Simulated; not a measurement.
# Ga3Ir: a trial structure relaxed

The task: take a trial cell of Ga3Ir to zero force and stress.

Computed with an electronic-structure code (DFT PBE, scalar-relativistic, plane waves, PAW, unless a step's input says otherwise).

## Step 1: The starting structure

The structure is cubic, space group Im-3m (No. 229). The conventional cell has a = 5.392 Å, b = 5.392 Å, c = 5.392 Å, α = 90.00°, β = 90.00°, γ = 90.00°. Around Ga (site symmetry 4/mmm) lie 4 Ga at 2.70 Å and 2 Ir at 2.70 Å. Ir (site symmetry m-3m) has 6 Ga at 2.70 Å as nearest neighbours.

Structure file:

```cif
data_structure
_symmetry_space_group_name_H-M 'Im-3m'
_symmetry_Int_Tables_number 229
_cell_length_a 5.3925
_cell_length_b 5.3925
_cell_length_c 5.3925
_cell_angle_alpha 90.000
_cell_angle_beta 90.000
_cell_angle_gamma 90.000
_cell_volume 156.81
loop_
_atom_site_label
_atom_site_type_symbol
_atom_site_symmetry_multiplicity
_atom_site_Wyckoff_symbol
_atom_site_fract_x
_atom_site_fract_y
_atom_site_fract_z
_atom_site_occupancy
Ga1 Ga 6 b 0.50000 0.00000 0.00000 1
Ir1 Ir 2 a 0.00000 0.00000 0.00000 1
```

A structure generator made this guess: random cell by space group and Wyckoff sites (Im-3m, No. 229). Lengths come from tabulated atomic sizes and are only a guess.

## Step 2: The guess as it stands, on a coarse mesh

input.yaml

```yaml
crystal:
  lattice:
    - [-2.6962314, 2.6962314, 2.6962314]
    - [2.6962314, -2.6962314, 2.6962314]
    - [2.6962314, 2.6962314, -2.6962314]
  atoms:
    - { symbol: Ga, position: [0.0, 0.5, 0.5] }
    - { symbol: Ga, position: [0.5, 0.0, 0.5] }
    - { symbol: Ga, position: [0.5, 0.5, 0.0] }
    - { symbol: Ir, position: [0.0, 0.0, 0.0] }
basis:
  ecutwfc: 420
kpoints:
  mp_grid: { grid: [4, 4, 4] }
hamiltonian:
  xc: pbe
scf:
  occupations: { method: gaussian, width: 0.1 }
  lower_state_search: "off"
output:
  forces: true
  stress: true
  eigenvalues: true
```

The run is started by

```console
$ dft run input.yaml --threads 1 --pin off --max-ram 2560MiB --backend cpu --events-out ev --progress --plain --runs-dir out
```

The session goes on with these runs: coarse relaxation; another rough relaxation; spin check on a coarse mesh; relaxation on the finer mesh.

Before running it: what results should come out? Wanted: conventional cell; volume; energy over the elements; gap on the mesh.

As calculated:

```
                              quantity                                                                      value
symmetry at the end (tolerance 0.05 Å)                                                space group Im-3m (No. 229)
                     conventional cell  a = 5.219 Å, b = 5.219 Å, c = 5.219 Å, α = 90.00°, β = 90.00°, γ = 90.00°
                                volume                                                              17.77 Å³/atom
              energy over the elements                                                              +0.13 eV/atom
                       gap on the mesh                                                               none (metal)
```

What this shows: The space group Im-3m (No. 229) is kept, and the volume per atom shrinks by 9.3 % from the first guess. The formation energy is positive, so the separate elements lie lower. No finished test with a distortion of lower symmetry is shown, so the end may be a saddle point. Spin-orbit coupling is left out for Ir. Other magnetic orders were not searched.

Wall times with 4 atoms in the input, where recorded: PBE single point (2 runs), 1.3 to 6.1 s each; PBE cell relaxation (3 runs), 4 to 21 s each. They ran on one thread of AMD EPYC 7R43 (Zen 3). This isn't a like-for-like benchmark. The hosts were shared, so the times are rough. The program was a development build.
